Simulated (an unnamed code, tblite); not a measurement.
Ga2AsN: GFN2-xTB, run from Python

These are simulated results from tblite 0.8.0, not measurements. The cell was built from a prototype and was relaxed with r2SCAN in plane waves (unnamed code). It may be hypothetical. All runs are without spin polarisation.

The symmetry is P3m1 (No. 156, trigonal); a = 3.583 Å, c = 6.005 Å in the conventional setting, 16.69 Å³ an atom. N is surrounded by 4 Ga at 1.95–2.13 Å; As is surrounded by 4 Ga at 2.33–2.45 Å; Ga is surrounded by 1 N at 1.95 Å and 3 As at 2.33 Å; Ga is surrounded by 3 N at 2.13 Å and 1 As at 2.45 Å.

tblite solves periodic systems at the zone centre alone, so the script builds a cluster of 3×3×2 conventional cells (72 atoms), which folds in a coarse mesh of k points.

The script, run.py:

```python
import json
from ase import Atoms
from ase.build import make_supercell
from ase.units import Bohr, GPa, Hartree
from tblite.interface import Calculator

atoms = Atoms(['N', 'As', 'Ga', 'Ga'],
              cell=[[3.58302626, 0.0, 0.0], [-1.79151313, 3.10299177, 0.0], [0.0, 0.0, 6.00454216]],
              scaled_positions=[[0.666666667, 0.333333333, -0.001567384], [0.333333333, 0.666666667, 0.493317095], [0.666666667, 0.333333333, 0.673606439], [0.333333333, 0.666666667, 0.08464385]],
              pbc=True)
cluster = make_supercell(atoms, [[3, 0, 0], [0, 3, 0], [0, 0, 2]])
calc = Calculator('GFN2-xTB', cluster.numbers, cluster.positions / Bohr, lattice=cluster.cell[:] / Bohr, periodic=cluster.pbc)
calc.set('temperature', 0.02 / Hartree)
calc.set('max-iter', 150)
res = calc.singlepoint()
levels = res.get('orbital-energies') * Hartree
nv = round(res.get('orbital-occupations').sum() / 2)
cells = len(cluster) // len(atoms)
out = {'energy_per_cell': res.get('energy') * Hartree / cells, 'homo': levels[nv - 1], 'lumo': levels[nv],
       'stress': (-res.get('virial') * Hartree / cluster.get_volume() / GPa).tolist(), 'charges': res.get('charges')[:len(atoms)].tolist(), 'electrons': 2 * nv / cells}
json.dump(out, open('results.json', 'w'))
for key, value in out.items():
    print(key, value)
```

Command: `python run.py`.

Output:

```
------------------------------------------------------------
  cycle        total energy    energy error   density error
------------------------------------------------------------
      1     -131.9771132254  -1.3255326E+02   4.1908203E-01
      2     -135.1518840992  -3.1747709E+00   3.9218393E-01
      3     -139.1044654435  -3.9525813E+00   2.8584389E-01
      4     -139.3208475200  -2.1638208E-01   2.7302820E-01
      5     -137.9886681545   1.3321794E+00   2.4540189E-01
      6     -139.2573772550  -1.2687091E+00   2.6498796E-01
      7     -135.8135755698   3.4438017E+00   3.0936818E-01
      8     -138.0878380979  -2.2742625E+00   1.4507575E-01
      9     -138.8368709112  -7.4903281E-01   1.2994354E-01
     10     -138.8262180063   1.0652905E-02   1.2776100E-01
     11     -139.0413960544  -2.1517805E-01   8.9539003E-02
     12     -139.2457129440  -2.0431689E-01   4.0738306E-02
     13     -139.2429666468   2.7462972E-03   2.7484952E-02
     14     -139.2467393409  -3.7726941E-03   2.3343846E-02
     15     -139.3005549971  -5.3815656E-02   1.9065442E-02
     16     -139.3303062874  -2.9751290E-02   6.8546461E-03
     17     -139.3323888560  -2.0825686E-03   3.8711387E-03
     18     -139.3253712160   7.0176399E-03   8.0133220E-03
     19     -139.3273334339  -1.9622179E-03   7.0177397E-03
     20     -139.3313563377  -4.0229038E-03   4.1775976E-03
     21     -139.3330233774  -1.6670397E-03   2.4360123E-03
     22     -139.3330058464   1.7531058E-05   2.4655955E-03
     23     -139.3336557307  -6.4988426E-04   1.3590511E-03
     24     -139.3333980434   2.5768729E-04   1.9895269E-03
     25     -139.3329812875   4.1675589E-04   2.6804746E-03
     26     -139.3329457372   3.5550224E-05   2.7330741E-03
     27     -139.3331728807  -2.2714343E-04   2.3641424E-03
     28     -139.3334034091  -2.3052843E-04   1.9551569E-03
     29     -139.3334903635  -8.6954402E-05   1.7966223E-03
     30     -139.3333570240   1.3333955E-04   2.0689862E-03
     31     -139.3337245578  -3.6753387E-04   1.1956902E-03
     32     -139.3337234164   1.1414460E-06   1.1994209E-03
     33     -139.3337114194   1.1996997E-05   1.2340577E-03
     34     -139.3336980464   1.3373016E-05   1.2954487E-03
     35     -139.3336887214   9.3249566E-06   1.3178990E-03
     36     -139.3336139028   7.4818662E-05   1.5631303E-03
     37     -139.3335933899   2.0512829E-05   1.6283845E-03
     38     -139.3335840228   9.3671294E-06   1.6538083E-03
     39     -139.3335862098  -2.1870061E-06   1.6478189E-03
     40     -139.3335914394  -5.2296162E-06   1.6321084E-03
     41     -139.3335874304   4.0090207E-06   1.6429740E-03
     42     -139.3336104361  -2.3005711E-05   1.5741907E-03
     43     -139.3336578019  -4.7365753E-05   1.4146577E-03
     44     -139.3337786517  -1.2084984E-04   9.1377432E-04
     45     -139.3338555774  -7.6925673E-05   3.8259654E-04
     46     -139.3338672011  -1.1623748E-05   1.8468774E-04
     47     -139.3338699099  -2.7087848E-06   5.2453596E-05
     48     -139.3338700217  -1.1183968E-07   2.2271337E-05
     49     -139.3338700199   1.8906121E-09   2.2441584E-05
     50     -139.3338699921   2.7771648E-08   1.8418171E-05
------------------------------------------------------------

energy_per_cell -210.6370957013139
homo -8.460694510332857
lumo -8.460694203186986
stress [[10.48972621938788, 4.981989414012042e-07, -4.238251522108412e-06], [4.981989414060278e-07, 10.489726894290623, 2.316874970942894e-06], [-4.238251522053033e-06, 2.316874970786545e-06, 3.9658075453274457]]
charges [-0.40460299577394476, 0.03851870764503341, 0.05183275735896231, 0.31422956185462564]
electrons 16.0
```

The cycle table is in hartree for the whole cluster, and the lines after it are in eV (the energy for one cell). The printed stress is in GPa and positive in compression, and the pressure is its mean diagonal.

GFN2-xTB gives no gap at the points read. On the same cell, plane-wave PBE (unnamed code, 12×12×4 k points and the special points) gives no gap (an overlap of 0.53 eV at the points read) and r2SCAN no gap (an overlap of 0.49 eV at the points read); on shared hosts these took about 17 and 42 core-seconds on the 4-atom cell.

The same script was run on cells scaled at fixed shape and fractional coordinates:

| volume (Å³/atom) | energy (meV/atom) | pressure (GPa, positive in compression) | gap (eV) |
| --- | --- | --- | --- |
| 14.69 | 195.7 | 25.79 | 0.00 |
| 15.69 | 72.1 | 15.11 | 0.00 |
| 16.69 | 0.0 | 8.32 | 0.00 |
| 17.69 | -36.3 | 3.45 | 0.00 |
| 18.69 | -46.4 | -0.05 | 0.00 |

A Birch-Murnaghan fit puts the minimum at 18.69 Å³/atom, 12.0 % above the given cell, with a bulk modulus of 54.6 GPa at fixed shape.

xTB was fitted mostly to molecules, and a small cluster samples few k points, so gaps, pressures and kinks along a curve can be far from a solid's.

Spin-orbit coupling is left out.
